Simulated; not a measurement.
input.yaml

```yaml
crystal:
  lattice:
    - [-1.6968316684, 1.5987955111, 1.2259584856]
    - [1.5987955111, -1.6968316684, 1.2259584856]
    - [2.7414573832, 2.7414573832, -1.4055118873]
  atoms:
    - { symbol: Co, position: [0.9839235933, 0.0160764067, 1.0], spin: 1.7 }
    - { symbol: Co, position: [0.7660764067, 0.2339235933, 0.5], spin: -1.7 }
hamiltonian:
  xc: rpbe
  pseudopotentials:
    kind: paw
    paw:
      Co: "pseudopotentials/Co.paw"
basis:
  ecutwfc: 420
  fft_grid_basis: typed
kpoints:
  mp_grid: { grid: [25, 25, 14], shift: [0, 0, 0] }
magnetization:
  spin_polarized: true
scf:
  occupations: { method: fermi_dirac, width: 0.05 }
output:
  write_density: true
  write_potential: true
  elf: true
  volumetric_format: npy
```

and its output:

```
Engine: dft, x86_64-unknown-linux-gnu
Pseudopotentials: kind: paw
Pseudopotential: Co, paw, valence charge 17, recommended cutoff 420 eV (normal) 
Functional definition: RPBE
  parameter kappa = 0.804
  parameter beta = 0.06672455060314922
  exchange = rpbe_x(kappa = kappa, mu = beta*pi^2/3)
  correlation = pbe_c(beta = beta)
Crystal: 2 atoms, lattice volume = 21.699 Å³
Basis set: ecut = 420 eV, 423 PW (Γ)
Bands: 23, of which v1, the nominal top of the filled ones, is band 17 counted from 1 (16 counted from 0)
Symmetry: 2 space group operations
Space group: C2 (ITA 5), of the structure as read, at distance tolerance 2.8e-5 Å
Magnetic group: BNS 15.88 (UNI 95), of the structure as read, at distance tolerance 2.8e-5 Å
k-points: 2288 of 8750 (time reversal used)
Non-local potential: Co, projectors of the file, l = 0: 3, l = 1: 2, l = 2: 3, l = 3: 1
PAW form: soft (Blöchl's): semilocal exchange-correlation on the pseudo side does not see the compensation charge
PAW frozen core: Co, regenerated for the run's functional, and the local potential with it (the file was generated under x = pbe(κ = 0.804, μ = 0.2195149727645171), c = pbe(β = 0.06672455060314922))
PAW one-centre angular grid: Co, 590 points (default); XC on 64 Gauss nodes
Initial density: superposition of atomic densities (chi_scale 0.1, normalization cell)
Starting moments: Σ|m| = 3.4 μB on 2 of 2 sites
Starting magnetic order: antiferromagnet; an inversion exchanges its spin sublattices: spin-degenerate at every k-point
Initial wavefunctions: pseudopotential atomic-orbital guess
Functional: x = rpbe, c = pbe(β = 0.06672455060314922)
SCF iter   1: F=—  HF=-10260.507035 eV  |F-HF|=—  |Δ(HF+E_count)|=         —  Δρ=8.41e-2 (↑8.41e-2 ↓8.41e-2)  dr2=2.11e0  dr2_m=5.64e-1  M=-0.000 μB ∫|m|=2.409 μB  β_m=0.30  ethr=3.10e-3  ⟨swp⟩=5.4  Hψ=400750  notcnv=0  defer=48
Mixer restart at iter 1: flushing history
SCF iter   2: F=—  HF=-10259.856342 eV  |F-HF|=—  |Δ(HF+E_count)|=   6.51e-1  Δρ=3.42e-2 (↑3.42e-2 ↓3.42e-2)  dr2=1.33e-1  dr2_m=1.88e-1  M=-0.000 μB ∫|m|=2.481 μB  β_m=0.38  ethr=3.10e-3  ⟨swp⟩=3.0  Hψ=206550  notcnv=0  defer=1048
SCF iter   3: F=—  HF=-10260.578799 eV  |F-HF|=—  |Δ(HF+E_count)|=   7.22e-1  Δρ=2.59e-2 (↑2.59e-2 ↓2.59e-2)  dr2=8.44e-3  dr2_m=1.27e-1  M=0.000 μB ∫|m|=2.358 μB  β_m=0.69  ethr=3.92e-4  ⟨swp⟩=2.2  Hψ=133918  notcnv=0  defer=1048
SCF iter   4: F=—  HF=-10261.192847 eV  |F-HF|=—  |Δ(HF+E_count)|=   6.14e-1  Δρ=2.00e-2 (↑2.00e-2 ↓2.00e-2)  dr2=9.23e-3  dr2_m=7.71e-2  M=-0.000 μB ∫|m|=2.134 μB  β_m=0.84  ethr=2.48e-5  ⟨swp⟩=2.9  Hψ=221673  notcnv=0  defer=1048
SCF iter   5: F=—  HF=-10261.281113 eV  |F-HF|=—  |Δ(HF+E_count)|=   8.83e-2  Δρ=1.28e-2 (↑1.28e-2 ↓1.26e-2)  dr2=3.59e-2  dr2_m=1.79e-2  M=0.002 μB ∫|m|=1.946 μB  β_m=0.80  ethr=2.48e-5  ⟨swp⟩=2.0  Hψ=234764  notcnv=0  defer=1120
SCF iter   6: F=—  HF=-10261.278801 eV  |F-HF|=—  |Δ(HF+E_count)|=   2.31e-3  Δρ=5.47e-3 (↑4.48e-3 ↓5.47e-3)  dr2=6.23e-3  dr2_m=2.68e-3  M=-0.008 μB ∫|m|=1.876 μB  β_m=0.90  ethr=2.48e-5  ⟨swp⟩=2.2  Hψ=157259  notcnv=0  defer=1213
SCF iter   7: F=—  HF=-10261.277845 eV  |F-HF|=—  |Δ(HF+E_count)|=   9.55e-4  Δρ=5.29e-3 (↑5.29e-3 ↓4.19e-3)  dr2=1.18e-2  dr2_m=1.04e-3  M=0.022 μB ∫|m|=1.854 μB  β_m=0.59  ethr=1.83e-5  ⟨swp⟩=2.1  Hψ=169611  notcnv=0  defer=1361
SCF iter   8: F=—  HF=-10261.276939 eV  |F-HF|=—  |Δ(HF+E_count)|=   9.06e-4  Δρ=6.26e-4 (↑5.26e-4 ↓6.26e-4)  dr2=1.52e-4  dr2_m=1.20e-5  M=-0.000 μB ∫|m|=1.843 μB  β_m=0.80  ethr=1.83e-5  ⟨swp⟩=2.4  Hψ=156220  notcnv=0  defer=1346
SCF iter   9: F=—  HF=-10261.277067 eV  |F-HF|=—  |Δ(HF+E_count)|=   1.29e-4  Δρ=2.40e-4 (↑1.39e-4 ↓2.40e-4)  dr2=1.39e-5  dr2_m=2.70e-6  M=-0.002 μB ∫|m|=1.849 μB  β_m=0.90  ethr=4.46e-7  ⟨swp⟩=2.0  Hψ=192034  notcnv=0  defer=1374
SCF iter  10: F=—  HF=-10261.277072 eV  |F-HF|=—  |Δ(HF+E_count)|=   4.49e-6  Δρ=1.56e-4 (↑1.20e-4 ↓1.56e-4)  dr2=2.33e-6  dr2_m=2.85e-6  M=-0.001 μB ∫|m|=1.847 μB  β_m=0.95  ethr=4.10e-8  ⟨swp⟩=2.5  Hψ=144392  notcnv=0  defer=1370
SCF iter  11: F=—  HF=-10261.277073 eV  |F-HF|=—  |Δ(HF+E_count)|=   7.78e-7  Δρ=5.26e-5 (↑5.26e-5 ↓2.64e-5)  dr2=5.91e-7  dr2_m=6.38e-8  M=-0.001 μB ∫|m|=1.845 μB  β_m=0.85  ethr=6.86e-9  ⟨swp⟩=2.0  Hψ=181226  notcnv=0  defer=1368
SCF iter  12: F=—  HF=-10261.277072 eV  |F-HF|=—  |Δ(HF+E_count)|=   1.23e-7  Δρ=3.83e-5 (↑3.10e-5 ↓3.83e-5)  dr2=1.32e-7  dr2_m=2.00e-7  M=-0.002 μB ∫|m|=1.845 μB  β_m=0.92  ethr=1.74e-9  ⟨swp⟩=2.1  Hψ=154555  notcnv=0  defer=1370
SCF iter  13: F=—  HF=-10261.277073 eV  |F-HF|=—  |Δ(HF+E_count)|=   7.31e-8  Δρ=6.87e-5 (↑4.81e-5 ↓6.87e-5)  dr2=6.68e-7  dr2_m=5.46e-7  M=-0.002 μB ∫|m|=1.845 μB  β_m=0.96  ethr=3.88e-10  ⟨swp⟩=1.7  Hψ=132515  notcnv=0  defer=1370  recentre
SCF iter  14: F=—  HF=-10261.277073 eV  |F-HF|=—  |Δ(HF+E_count)|=   7.93e-9  Δρ=5.89e-5 (↑5.57e-5 ↓5.89e-5)  dr2=6.27e-7  dr2_m=4.90e-7  M=-0.002 μB ∫|m|=1.845 μB  β_m=0.98  ethr=3.88e-10  ⟨swp⟩=1.8  Hψ=131967  notcnv=0  defer=1370
SCF iter  15: F=—  HF=-10261.277073 eV  |F-HF|=—  |Δ(HF+E_count)|=   1.48e-8  Δρ=5.56e-5 (↑1.85e-5 ↓5.56e-5)  dr2=3.37e-7  dr2_m=2.22e-7  M=-0.002 μB ∫|m|=1.845 μB  β_m=0.99  ethr=3.88e-10  ⟨swp⟩=2.1  Hψ=154590  notcnv=0  defer=1370
SCF iter  16: F=—  HF=-10261.277073 eV  |F-HF|=—  |Δ(HF+E_count)|=   1.39e-8  Δρ=4.46e-5 (↑2.87e-5 ↓4.46e-5)  dr2=2.86e-7  dr2_m=1.87e-7  M=-0.002 μB ∫|m|=1.845 μB  β_m=1.00  ethr=3.88e-10  ⟨swp⟩=2.0  Hψ=160389  notcnv=0  defer=1369
SCF iter  17: F=—  HF=-10261.277072 eV  |F-HF|=—  |Δ(HF+E_count)|=   2.69e-8  Δρ=3.86e-5 (↑3.17e-5 ↓3.86e-5)  dr2=1.82e-7  dr2_m=2.03e-7  M=-0.001 μB ∫|m|=1.845 μB  β_m=0.92  ethr=3.88e-10  ⟨swp⟩=2.0  Hψ=162208  notcnv=0  defer=1370
SCF iter  18: F=—  HF=-10261.277072 eV  |F-HF|=—  |Δ(HF+E_count)|=   3.28e-8  Δρ=3.19e-6 (↑3.19e-6 ↓3.10e-6)  dr2=2.00e-9  dr2_m=1.18e-9  M=-0.000 μB ∫|m|=1.844 μB  β_m=1.00  ethr=3.88e-10  ⟨swp⟩=2.0  Hψ=141049  notcnv=0  defer=1370
SCF iter  19: F=-10261.277072 eV  HF=-10261.277072 eV  |F-HF|=1.28e-8  |Δ(HF+E_count)|=  3.64e-10  Δρ=4.84e-6 (↑4.37e-6 ↓4.84e-6)  dr2=1.40e-8  dr2_m=3.82e-10  M=-0.000 μB ∫|m|=1.844 μB  ethr=5.88e-12  ⟨swp⟩=2.4  Hψ=310808  notcnv=0
SCF 1 converged in 19 iterations: F = -10261.277072 eV  dr2 = 1.40e-8
Following the negative reading down, search 1: the free energy F (with its fill's electron-count term) along its direction. At the converged state itself: F - F(close) = -1.219e-8 eV
  point 1 (+, 4.0e-4 eV away): F - F(close) = -1.263e-6 eV
  point 2 (+, 1.6e-3 eV away): F - F(close) = -4.990e-6 eV
  point 3 (+, 6.4e-3 eV away): F - F(close) = -1.998e-5 eV
  point 4 (+, 2.6e-2 eV away): F - F(close) = -8.279e-5 eV
  point 5 (+, 1.0e-1 eV away): F - F(close) = -3.767e-4 eV
  point 6 (+, 4.1e-1 eV away): F - F(close) = -2.097e-3 eV
  point 7 (+, 1.6e0 eV away): F - F(close) = -1.360e-2 eV
  point 8 (+, 6.6e0 eV away): F - F(close) = -8.969e-2 eV
  point 9 (+, 2.6e1 eV away): F - F(close) = -2.784e-1 eV
  point 10 (-, 1.6e0 eV away): F - F(close) = -1.298e-2 eV
```

The calculation hadn't finished when its time ran out.

Cost: the run behind this (2 atoms in its input) was stopped at its time limit after 13 min of wall time on 2 threads (processor not recorded). The program was a development build.
